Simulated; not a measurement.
AlGaAs2: computed properties

Method: DFT PBE, scalar-relativistic, plane waves, PAW.

Plane waves to 420 eV, a k mesh through Γ of 8×8×6 on the computed 4-atom cell and Gaussian smearing (0.02 eV); no spin polarisation.

The structure is relaxed at this level of theory with its symmetry kept, and needn't be the ground state of this composition.

```
Al Ga As
1.0
     4.05840    0.00000    0.00000
     0.00000    4.05840    0.00000
     0.00000    0.00000    5.73349
Al Ga As
1 1 2
Direct
  0.50000 0.50000 0.50000
  0.00000 0.00000 0.00000
  0.50000 0.00000 0.25171
  0.00000 0.50000 0.74829
```

| Property | Result |
| --- | --- |
| Space group | P-4m2 (No. 115) |
| Volume per atom | 23.61 Å³ |
| Formation energy from the elements' standard states (uncorrected) | -0.416 eV/atom |
| Kohn–Sham band gap | 0.86 eV, direct at Γ |
| Orbital (Löwdin) character of the top 1 eV of the valence band | As 4p 77 %, Ga 4p 12 %, Al 3p 8 % |
| Orbital (Löwdin) character of the lowest 1 eV of the conduction band | Ga 4s 23 %, As 4p 21 %, Ga 4p 16 %, Al 3p 16 %, As 4s 15 %, unprojected 7 % |
| Electron masses at the edge by direction of the standard setting (m_e; one valley, along these axes only; no spin-orbit coupling) | x: 0.059; y: 0.059; z: 0.074 |
| Hole masses at the edge by direction of the standard setting (m_e; one valley, along these axes only; no spin-orbit coupling) | x: 3.3, 0.052; y: 3.3, 0.052; z: 0.43, 0.43 |
| Electronic dielectric constant xx, yy, zz (independent particles) | 12.3, 12.3, 12.3 |
| Bader charge by site (e) | Al (1 in the cell) 1.94, Ga (1 in the cell) 0.69, As (2 in the cell) -1.32 |

The cell was found from a structure generator's guess, not taken from experiment. Kohn–Sham gaps at this level usually fall short of measured ones. Löwdin shares on free-atom orbitals overweight diffuse shells in the empty bands.

Run times: 3 of the runs behind this (inputs of 4 atoms) needed 31 s to 3.2 min of wall time each, on one thread of Intel Xeon Platinum 8259CL (Skylake/Cascade Lake). Of these: PBE cell relaxation, 31 s; PBE single point, 2.1 min. Launch command: `dft run input.yaml --threads 1 --pin off --max-ram 3072MiB --backend cpu --events-out ev --progress --plain --runs-dir out`. This isn't a like-for-like benchmark. The hosts were shared, so the times are rough. The program was a development build.
